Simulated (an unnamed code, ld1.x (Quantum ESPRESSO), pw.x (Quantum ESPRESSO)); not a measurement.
## Ca: does the ultrasoft potential hold in the solid?

```
Element                 : calcium
Generator               : ld1.x (Quantum ESPRESSO) 7.5
Type                    : ultrasoft
Functional              : PBE
Relativity              : scalar-relativistic
Frozen core             : [Ne]
Valence charge          : 10
Reference configuration : 3s2 3p6 3d0 4s0 4p0 (charge +2)
Partial waves           : 3s (bound): rcut 1.50, rcutus 1.80 bohr; 4s (bound, empty): rcut 1.50, rcutus 1.80 bohr; 3p (bound): rcut 1.65, rcutus 1.75 bohr; 4p (bound, empty): rcut 1.65, rcutus 1.75 bohr; 3d (bound, empty): rcut 2.15, rcutus 2.90 bohr; 3d channel at 0.85 Ry: rcut 2.15, rcutus 2.90 bohr
Local potential         : all-electron potential smoothed inside 2.50 bohr (lloc = -1)
Core correction         : Bessel-smoothed model core inside 1.22 bohr
Augmentation charge     : PSQ, radius 1.50 bohr
```

Crystal test: bcc Ca in pw.x 7.5, no spin, 11³ k-points, Fermi–Dirac smearing 0.01 Ry, cutoffs 55/440 Ry. The reference is all-electron LAPW (unnamed code) with the same functional, mesh and smearing; V0 and B0 come from Birch–Murnaghan fits to the pressures at five volumes. Errors are pseudo minus all-electron; Δ is the rms difference of the E(V) curves that follow from these fits, minima aligned, over ±6 % about the mean V0. Mesh and smearing are coarse, so the numbers serve the comparison and aren't converged zero-temperature values; the lattice is a test structure that the element need not adopt.

All-electron: a0 = 4.386 Å (V0 = 42.19 Å³/atom), B0 = 17.2 GPa.

How far does the potential miss the all-electron equation of state?

mean pressure error (GPa): +0.73; a0 (Å): 4.443; a0 error (%): +1.29; B0 error (%): +1.9; Δ (meV/atom): 6.3. This is a poor potential for the solid.

```csv
V (Å³/atom),P all-electron (GPa),P pseudo (GPa)
40.073,0.96,1.83
41.127,0.46,1.25
42.182,0.00,0.72
43.237,-0.40,0.25
44.291,-0.77,-0.17
```

At the middle volume, how do free energy and pressure move when the wave cutoff is lowered (ecutrho held at 440 Ry)?

| cutoff (Ry) | shift of F (meV/atom) | shift of P (GPa) |
| --- | --- | --- |
| 25 | +142.7 | -2.65 |
| 33 | +42.7 | -0.23 |
| 44 | +7.1 | -0.19 |

The run at the middle volume (56 k-points, 16 iterations) took about 41 s on one core of a shared host (Neoverse-V1, 32 threads, 247 GiB, load 15).
